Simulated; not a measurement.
The system is CoP.

```
Co P
1.0
     2.73911    0.00000    0.00000
     0.00000    2.73911    0.00000
     0.00000    0.00000    2.96042
Co P
1 1
Direct
  0.00000 0.00000 0.00000
  0.50000 0.50000 0.50000
```

The cell was built by a generator and needn't be a form met in nature.

Base run:

- Program: an electronic-structure code
- Functional: r2SCAN
- Potentials or basis: built-in PAW
- Cutoff: 500 eV
- Density cutoff: 2000 eV
- k mesh: 10 × 10 × 9
- Occupations: fermi-dirac, width 0.05 eV
- Spin: collinear spin, ferromagnetic start
- Starting moments: [2.0, 0.0] μB
- Hubbard terms: Co d U = 3 eV

Its results: band gap on the k mesh none (metal or under the smearing width); pressure 7.8 GPa; net moment 1.36 μB per cell; site moments Co +1.45; P +0.05 μB.

**Question.** After a change of settings the same cell gave: band gap on the k mesh none (metal or under the smearing width); pressure 4.6 GPa; net moment 1.28 μB per cell; site moments Co +1.33; P +0.05 μB. Which change was it?
A. functional from r2SCAN to PBE; cutoff from 500 eV to 420 eV; density cutoff from 2000 eV to 1680 eV; hubbard terms from Co d U = 3 eV to none; hubbard projectors from ortho-atomic (the default) to none
B. hubbard terms from Co d U = 3 eV to none; hubbard projectors from ortho-atomic (the default) to none
C. hubbard terms from Co d U = 3 eV to Co d U = 1 eV
D. hubbard terms from Co d U = 3 eV to Co d U = 5 eV

**Answer.** C.

Caveats: the magnetic or orbital state may not be the lowest; a cell with one magnetic atom can't hold antiferromagnetic order, which such compounds often take; the PAW data sets come from PBE, with cores solved anew for the run's functional, which leaves a small shift of forces and pressure; the U is typed as a test and isn't derived for this compound.

Not every run made on this cell is shown here.

Time and hardware: 8 timed runs behind this (inputs of 2 atoms) took 6.2 s to 2.7 min of wall time each (median 22 s), on 1 to 2 threads of Arm Neoverse V1 or Intel Xeon at 2.3 GHz. For example: PBE single point, 6.2 s on one thread. Launch command of the longest: `dft run input.yaml --threads 2 --pin off --max-ram 5632MiB --backend cpu --events-out ev --progress --plain --runs-dir out`. The hosts were shared, and the program was a development build.
